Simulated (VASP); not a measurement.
# Se: relaxation of the cell

Se, P3_121 (no. 152), 3 atoms in the cell. PBE; PAW potentials Se (PBE set).

The cell is changed on purpose: volume scaled by 1.1.

What the run is for: cell; Relaxation passes: 3.

## Input

INCAR.step1:
```
  GGA = PE
  ISMEAR = 0
  SIGMA = 0.03
  LWAVE = F
  LCHARG = F
  NSW = 80
  PREC = Accurate
  LASPH = T
  LREAL = F
  ALGO = Normal
  EDIFF = 1E-7
  NELM = 120
  GGA_COMPAT = F
  IBRION = 2
  ISIF = 3
  EDIFFG = -0.002
  NELMIN = 4
  ENCUT = 650
  EFERMI = MIDGAP
  POTIM = 0.5
```

INCAR.step4, as INCAR.step1 but for:
```
- NSW = 80
- IBRION = 2
- ISIF = 3
- EDIFFG = -0.002
- NELMIN = 4
- POTIM = 0.5
+ ISIF = 2
```

KPOINTS:
```
Automatic mesh
0
Gamma
  7 7 6
  0 0 0
```

POSCAR.step1:
```
Se
1.0
    4.5071414401      0.0000000000      0.0000000000
   -2.2535707201      3.9032989856      0.0000000000
    0.0000000000      0.0000000000      5.1135027799
Se
3
Direct
    0.7746000000      0.7746000000      0.0000000000
    0.0000000000      0.2254000000      0.6666666667
    0.2254000000      0.0000000000      0.3333333333
```

Commands (each step's output is kept before the next begins):
```
cat potpaw_PBE.64/Se/POTCAR > POTCAR
cp INCAR.step1 INCAR
cp POSCAR.step1 POSCAR
mpirun -np 1 vasp_std > vasp.out
cp CONTCAR POSCAR
mpirun -np 1 vasp_std > vasp.out
cp CONTCAR POSCAR
mpirun -np 1 vasp_std > vasp.out
cp CONTCAR POSCAR
cp INCAR.step4 INCAR
mpirun -np 1 vasp_std > vasp.out
```

## Result

- Volume (A^3): 89.314
- Pressure left (GPa): 0.00
- Ionic steps: 22
- SCF steps in all: 169

Ionic steps (each pass sets up its plane waves anew for its first cell):

| Pass | Step | Energy (eV) | Largest force (eV/A) | Volume (A^3/atom) | Pressure (GPa) | SCF steps |
|---|---|---|---|---|---|---|
| 1 | 1 | -10.48378 | 0.4620 | 29.9868 | -1.96 | 13 |
| 1 | 2 | -10.49222 | 0.3712 | 28.4208 | 1.93 | 9 |
| 1 | 3 | -10.51022 | 0.0308 | 29.1062 | 0.05 | 9 |
| 1 | 4 | -10.51021 | 0.0213 | 29.0887 | 0.09 | 4 |
| 1 | 5 | -10.51037 | 0.0144 | 29.1258 | 0.09 | 6 |
| 1 | 6 | -10.51054 | 0.0008 | 29.1983 | 0.08 | 6 |
| 1 | 7 | -10.51056 | 0.0064 | 29.2344 | 0.07 | 6 |
| 1 | 8 | -10.51061 | 0.0213 | 29.3326 | -0.06 | 6 |
| 1 | 9 | -10.51062 | 0.0148 | 29.3093 | -0.03 | 4 |
| 1 | 10 | -10.51070 | 0.0146 | 29.3410 | -0.02 | 6 |
| 1 | 13 | -10.51097 | 0.0127 | 29.5693 | 0.02 | 6 |
| 1 | 14 | -10.51103 | 0.0072 | 29.6423 | 0.02 | 7 |
| 1 | 15 | -10.51107 | 0.0022 | 29.7080 | 0.01 | 7 |
| 1 | 16 | -10.51107 | 0.0081 | 29.8396 | 0.01 | 7 |
| 1 | 17 | -10.51108 | 0.0028 | 29.7710 | 0.01 | 6 |
| 1 | 18 | -10.51108 | 0.0025 | 29.7669 | 0.01 | 4 |
| 1 | 19 | -10.51107 | 0.0079 | 29.7919 | -0.03 | 4 |
| 1 | 20 | -10.51108 | 0.0006 | 29.7713 | 0.00 | 4 |
| 2 | 21 | -10.51105 | 0.0006 | 29.7713 | 0.00 | 13 |
| 3 | 22 | -10.51105 | 0.0006 | 29.7713 | 0.00 | 13 |

The volume after each pass is 29.7713, 29.7713, 29.7713 A^3/atom.

VASP 6.6.1 took 1557 s on 1 core (AMD EPYC 7R43 (Zen 3)), a shared host.
